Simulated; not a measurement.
## Mg₃B: from a trial structure to a relaxed crystal

Theory: DFT PBE, scalar-relativistic, plane waves, PAW. Cutoff 420 eV, Γ-centred k mesh, Gaussian smearing, no spin polarisation in the final step.

Mg₃B was placed on the BiF3 (D0_3) structure type (Fm-3m, No. 225), with B in place of Bi, Mg in place of F, at a guessed volume.

```xyz
4
Lattice="0.0000 3.2916 3.2916 3.2916 0.0000 3.2916 3.2916 3.2916 0.0000" Properties=species:S:1:pos:R:3 pbc="T T T"
Mg    3.2916    3.2916    3.2916
Mg    1.6458    1.6458    1.6458
Mg    4.9374    4.9374    4.9374
B     0.0000    0.0000    0.0000
```

Cell and atoms relax at zero pressure; the relaxation can't lower the symmetry of the start.

Formation energies are uncorrected and refer to the elements' standard structures at the same level.

Task: Describe the relaxed structure.

Result: It keeps Fm-3m (No. 225). The result has the BiF3 (D0_3) structure. Conventional cell: a = 6.447 Å. Mg on Wyckoff site b (1 atom of the primitive cell) has 8 Mg at 2.79 Å and 6 B at 3.22 Å; Mg on Wyckoff site c (2 atoms of the primitive cell) is coordinated by 4 B at 2.79 Å, 4 Mg at 2.79 Å and 6 Mg at 3.22 Å; B has 8 Mg at 2.79 Å and 6 Mg at 3.22 Å.

```xyz
4
Lattice="0.0000 3.2235 3.2235 3.2235 0.0000 3.2235 3.2235 3.2235 0.0000" Properties=species:S:1:pos:R:3 pbc="T T T"
Mg    3.2235    3.2235    3.2235
Mg    1.6118    1.6118    1.6118
Mg    4.8353    4.8353    4.8353
B     0.0000    0.0000    0.0000
```

Task: What are its volume, energy, density and gap?

Result: The volume per atom is 16.75 Å³, the density is 2.08 g/cm³ and the energy over the elements is 0.64 eV/atom. The gap on the 12×12×12 mesh is 0 eV (a metal).

The final run used a 12×12×12 mesh on its 4-atom cell and 0.10 eV smearing. For metals, differences of a few meV/atom aren't resolved. Symmetry constrained the relaxation, so the result can be a saddle point.

Cost: 3 runs of about 0.31 core-minutes in all, on Intel Xeon 6975P-C (Granite Rapids) (shared hosts).